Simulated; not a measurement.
## Trial structures of Ga2Te2O: starts and ends

Method: DFT PBE, scalar-relativistic, plane waves, PAW. All cells share a 420 eV cutoff and Γ-centred k meshes spaced about 0.3 Å⁻¹ or finer (0.25 for metals, 2π included). No spin polarisation in the final relaxations.

Each guess was relaxed in cell and atoms at zero pressure, within the symmetry of its start. All energies are static (0 K, no zero-point motion). Coordination counts O or Te atoms around Ga (for each partner element, those within 1.25 times its shortest distance or 1.15 times the sum of covalent radii, where it is the nearest in units of that sum or under 1.3).

```csv
guess,made from,start group,V start (Å³/atom),end group,V end (Å³/atom),coordination at the end,gap on mesh (eV),E over the lowest end (meV/atom)
1,a cell proposed by chemical analogy,Cmc2_1,22.3,Cmc2_1,28.9,Ga 4,1.51,42
2,a cell proposed by chemical analogy,Imm2,22.0,?,?,?,?,?
3,a cell proposed by chemical analogy,P-3m1,26.8,P-3m1,30.4,Ga 4,1.37,1
4,a cell proposed by chemical analogy,P6_3/mmc,27.1,P6_3/mmc,30.9,Ga 4,1.39,0
```

Guess 2 as it starts:

```
Ga Te O
1.0
    -2.07500    5.10000    2.60000
     2.07500   -5.10000    2.60000
     2.07500    5.10000   -2.60000
Ga Te O
2 2 1
Direct
  0.34500 0.00000 0.34500
  0.65500 0.00000 0.65500
  0.38000 0.25000 0.13000
  0.12000 0.25000 0.87000
  0.70000 0.20000 0.50000
```

Problem. Fill in the missing row: what does this guess relax into, and where does it rank?

Solution. It ends in space group Imm2 (No. 44), with a = 4.208 Å, b = 11.555 Å, c = 5.964 Å, 29.0 Å³/atom and a gap of 1.44 eV; its coordination is Ga 4. It lies 36 meV/atom over the lowest end, above guess 3 and below guess 1. Counting O or Te atoms around Ga, this end and the lowest (guess 4) both have Ga 4.

```cif
data_structure
_symmetry_space_group_name_H-M 'Imm2'
_symmetry_Int_Tables_number 44
_cell_length_a 4.2080
_cell_length_b 11.5547
_cell_length_c 5.9643
_cell_angle_alpha 90.000
_cell_angle_beta 90.000
_cell_angle_gamma 90.000
_cell_volume 290.00
loop_
_atom_site_label
_atom_site_type_symbol
_atom_site_symmetry_multiplicity
_atom_site_Wyckoff_symbol
_atom_site_fract_x
_atom_site_fract_y
_atom_site_fract_z
_atom_site_occupancy
Ga1 Ga 4 d 0.00000 0.35908 0.02658 1
Te1 Te 4 d 0.00000 0.15749 0.24223 1
O1 O 2 b 0.50000 0.00000 0.66238 1
```

The zero of energy is the elements' standard structures at the same level (O₂ as a molecule); no fitted shifts are applied.

Problem. Is the lowest end bound against the elements?

Solution. Yes: its formation energy is −0.725 eV/atom. It lies below the elements, which doesn't yet make it stable against other compounds or structures.

No dispersion correction is applied, so the spacing and binding between layers, chains or molecules are poorly described (P6_3/mmc, P-3m1), and this can change margins and order among such cells. Spin–orbit coupling, which can matter for Te, is left out. Kohn–Sham gaps at this level usually fall short of measured ones. The missing spin–orbit coupling can work the other way here. The reference form of Te is held partly by dispersion forces, which this level lacks. With atoms moved at random, P6_3/mmc (by 6 meV/atom) fell into a lower structure; Imm2 came back. Without a clear test, and held by symmetry: P-3m1 and Cmc2_1. A lower structure may well exist outside this small set. Some structure types and database cells were kept out of the candidates from the start, so a known form may be missing.

Cost: 8 of the runs behind this (PBE cell relaxation; inputs of 5 to 10 atoms) needed 9.7 s to 4.9 min of wall time each (median 63 s), on one thread of Intel Xeon Platinum 8488C (Sapphire Rapids). Launch command: `dft run input.yaml --threads 1 --pin off --max-ram 2560MiB --backend cpu --events-out ev --progress --plain --runs-dir out`. The hosts were shared, so the times are rough. The program was a development build.
